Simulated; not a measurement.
# SrZrO3: levels at named points

Aim: the gap, band edges and levels at named points of SrZrO3.

Program: an electronic-structure code. Level of theory: DFT PBEsol, scalar-relativistic, plane waves, PAW. These are calculated values, not measurements.

That is the level of the relaxation; later steps name their own.

### 1 Starting point

The structure is cubic, space group Pm-3m (No. 221). The conventional cell has a = 4.089 Å, b = 4.089 Å, c = 4.089 Å, α = 90.00°, β = 90.00°, γ = 90.00°. Sr (site symmetry m-3m) has 12 O at 2.89 Å as nearest neighbours. Zr (site symmetry m-3m) is surrounded by 6 O at 2.04 Å. O (site symmetry 4/mmm) has 2 Zr at 2.04 Å and 4 Sr at 2.89 Å as nearest neighbours.

Coordinates:

```cif
data_structure
_symmetry_space_group_name_H-M 'P 1'
_symmetry_Int_Tables_number 1
_cell_length_a 4.0890
_cell_length_b 4.0890
_cell_length_c 4.0890
_cell_angle_alpha 90.000
_cell_angle_beta 90.000
_cell_angle_gamma 90.000
_cell_volume 68.37
loop_
_atom_site_label
_atom_site_type_symbol
_atom_site_fract_x
_atom_site_fract_y
_atom_site_fract_z
_atom_site_occupancy
Sr1 Sr 0.50000 0.50000 0.50000 1
Zr1 Zr 0.00000 0.00000 0.00000 1
O1 O 0.50000 0.00000 0.00000 1
O2 O 0.00000 0.50000 0.00000 1
O3 O 0.00000 0.00000 0.50000 1
```

### 2 Probe: one point at the start

The input, input.yaml:

```yaml
crystal:
  lattice:
    - [4.089, 0.0, 0.0]
    - [0.0, 4.089, 0.0]
    - [0.0, 0.0, 4.089]
  atoms:
    - { symbol: Sr, position: [0.5, 0.5, 0.5] }
    - { symbol: Zr, position: [0.0, 0.0, 0.0] }
    - { symbol: O, position: [0.5, 0.0, 0.0] }
    - { symbol: O, position: [0.0, 0.5, 0.0] }
    - { symbol: O, position: [0.0, 0.0, 0.5] }
basis:
  ecutwfc: 420
kpoints:
  mp_grid: { grid: [4, 4, 4] }
hamiltonian:
  xc: pbesol
scf:
  occupations: { method: gaussian, width: 0.1 }
output:
  forces: true
  stress: true
  eigenvalues: true
```

Command:

```bash
dft run input.yaml --threads 2 --pin off --max-ram 5120MiB --backend cpu --events-out ev --progress --plain --runs-dir out
```

Output, shortened:

```text
Warning: RAYON_NUM_THREADS=2 ignored (pool sized by the plan → 2); use --threads N
[...]
Pseudopotentials: kind: paw
Pseudopotential: Sr, paw, valence charge 10, recommended cutoff 420 eV (normal), Sr.paw
Pseudopotential: Zr, paw, valence charge 12, recommended cutoff 420 eV (normal), Zr.paw
Pseudopotential: O, paw, valence charge 6, recommended cutoff 420 eV (normal), O.paw
Functional definition: PBEsol
[...]
Crystal: 5 atoms, lattice volume = 68.368 Å³
Basis set: ecut = 420 eV, 1357 PW (Γ), exchange–correlation on 60×60×60 points (8 copies of the dense FFT grid, shifted against one another)
Bands: 25, of which v1, the nominal top of the filled ones, is band 20 counted from 1 (19 counted from 0)
[...]
SCF converged after 6 iterations
Free energy (F): -9312.262667 eV
[...]
E sigma→0 (E₀):  -9312.262667 eV
Fermi energy:    11.115602 eV
[...]
--- Forces (eV/Å), atoms counted from 1 ---
  atom   1  Sr    -0.00000000     0.00000000    -0.00000000
  atom   2  Zr    -0.00000000     0.00000000     0.00000000
  atom   3  O      0.00000000    -0.00000000     0.00000000
  atom   4  O      0.00000000    -0.00000000     0.00000000
  atom   5  O      0.00000000     0.00000000    -0.00000000
[...]
--- Stress (GPa, compression-positive) ---
        5.265912       0.000000       0.000000
        0.000000       5.265912       0.000000
        0.000000       0.000000       5.265912
  P = ⅓ Tr σ = 5.2659 GPa (52.659 kbar)
--- Band table (eV; the first three rows and the last of 10) ---
[... band rows left out ...]
[...]
```

It took 2.4 s on 2 threads of Intel Xeon at 2.10GHz (Emerald Rapids), shared host; peak memory 0.35 GiB.

From the probe: pressure 5.3 GPa, largest force 0.00 eV/Å, gap on this mesh 3.36 eV. The gap decides the next run's mesh: 6×6×6 points and a smearing of 0.02 eV.

[end of part 1 of 3]
